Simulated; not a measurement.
Elements on the sites of an ideal hcp lattice, at a guessed lattice constant:

```yaml
crystal:
  lattice:
    - [4.37583, 2.52639, 0.00000]
    - [0.00000, 5.05277, 4.66755]
    - [4.37583, -2.52639, 4.66755]
  atoms:
    - { symbol: Ti, position: [0.04167, 0.95833, 0.29167] }
    - { symbol: Ti, position: [0.54167, 0.79167, 0.45833] }
    - { symbol: Ti, position: [0.95833, 0.04167, 0.70833] }
    - { symbol: Ti, position: [0.45833, 0.20833, 0.54167] }
    - { symbol: Nb, position: [0.04167, 0.29167, 0.95833] }
    - { symbol: Nb, position: [0.54167, 0.12500, 0.12500] }
    - { symbol: Nb, position: [0.95833, 0.37500, 0.37500] }
    - { symbol: Nb, position: [0.45833, 0.54167, 0.20833] }
    - { symbol: W, position: [0.04167, 0.62500, 0.62500] }
    - { symbol: W, position: [0.54167, 0.45833, 0.79167] }
    - { symbol: W, position: [0.95833, 0.70833, 0.04167] }
    - { symbol: W, position: [0.45833, 0.87500, 0.87500] }
```

Cell and atoms were relaxed without symmetry on coarser meshes and computed once more. The calculation used an electronic-structure code, DFT PBE, scalar-relativistic, plane waves, PAW.

Settings: cutoff 420 eV, Γ-centred mesh 7×6×6 on the computed 12-atom cell, Gaussian smearing of 0.10 eV; no spin polarisation.

The relaxation ran on 3×2×2 (shifted) and then 5×4×4 k points with a smearing of 0.1 eV, from sites shaken by 0.02 Å.

Problem. What does the relaxation give?

Solution. A volume of 16.97 Å³/atom and no gap on the mesh. It lies 0.01 eV/atom above the elements' standard states (static lattices, no corrections for gases). The atoms leave their sites by 0.39 Å (root mean square) and 0.44 Å at most, and the cell stretches by up to 11.0 % at fixed volume, so the lattice hasn't survived.

```xyz
12
Lattice="4.8230 2.2855 0.0142 0.0013 4.5555 4.5792 4.8678 -2.3137 4.6411" Properties=species:S:1:pos:R:3 pbc="T T T"
Ti    1.6698    3.3764    5.7137
Ti    4.8165    3.3443    5.7670
Ti    7.9929    1.0657    3.5204
Ti    4.9093    1.0999    3.5392
Nb    4.8771   -1.1352    5.7546
Nb    3.2458    1.1871    1.1040
Nb    1.6668    1.1678    3.4731
Nb    3.2251    3.4436    3.4309
W     8.0230    3.3689    5.8147
W     6.4544    1.1306    5.7978
W     4.8753    1.1383    8.0190
W     6.4388    3.3572    8.0573
```

Spin-orbit coupling is left out, which matters for the bands of heavy elements. Spin polarisation was left out, and a magnetic state may lie lower.

Cost: 2 runs of about 9.2 core-minutes in all (earlier runs that led there not counted), on Arm Neoverse V2 (shared hosts).